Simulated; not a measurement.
The calculation used DFT PBE, scalar-relativistic, plane waves, PAW. All cells share a 420 eV cutoff and Γ-centred k meshes spaced about 0.3 Å⁻¹ or finer (0.25 for metals, 2π included). No spin polarisation.

Temperature and zero-point effects are left out.

Two forms of Mg3O2 were relaxed alike.

A.

```
Mg O
1.0
    -1.50856    1.50856    6.65378
     1.50856   -1.50856    6.65378
     1.50856    1.50856   -6.65378
Mg O
3 2
Direct
  0.66944 0.66944 0.00000
  0.33056 0.33056 0.00000
  0.00000 0.00000 0.00000
  0.82998 0.82998 0.00000
  0.17002 0.17002 0.00000
```

B.

```
Mg O
1.0
     1.52888    0.88270    7.46305
    -1.52888    0.88270    7.46305
     0.00000   -1.76540    7.46305
Mg O
3 2
Cartesian
  0.0000 0.0000 4.9954
  0.0000 0.0000 17.3938
  0.0000 0.0000 0.0000
  0.0000 0.0000 13.7100
  0.0000 0.0000 8.6791
```

Task: Which would you expect to be lower, and how large is the difference?

Result: B is lower, by 50 meV/atom. A has space group I4/mmm (No. 139), 12.1 Å³/atom and no gap on its mesh; B has the anti-tetradymite type, space group R-3m (No. 166), 12.1 Å³/atom and no gap. Counting O atoms around Mg (those within 1.25 times the shortest such distance or 1.15 times the sum of covalent radii; a slash parts the counts of unlike sites), A has Mg 2/5 and B has Mg 3/6. In A, Mg on a site of symmetry 4mm has 5 O at 2.13–2.14 Å; around Mg on a site of symmetry 4/mmm lie 2 O at 2.26 Å; O is surrounded by 6 Mg at 2.13–2.26 Å. In B, around Mg on a site of symmetry 3m lie 3 O at 2.16 Å; Mg on a site of symmetry -3m is surrounded by 6 O at 2.14 Å; O is surrounded by 6 Mg at 2.14–2.16 Å. Both come from trial cells of a structure search.

Trial moments fell under 0.15 μB along the way in I4/mmm and R-3m; another start might hold them. With atoms moved at random, B came back. A had no clear such test and can be a saddle point.

Wall times, where recorded: PBE single point (4 runs, 5 atoms), 15 to 26 s each on one thread; PBE cell relaxation (2 runs, 5 atoms), 2.4 to 2.9 min each on one thread; PBE phonon run, 12 min on 3 threads. They ran on AMD EPYC (Zen 3). Launch command of the longest: `dft run input.yaml --threads 3 --pin off --max-ram 7680MiB --backend cpu --events-out ev --progress --plain --runs-dir out`. This isn't a like-for-like benchmark. The hosts were shared, so the times are rough. The program was a development build.
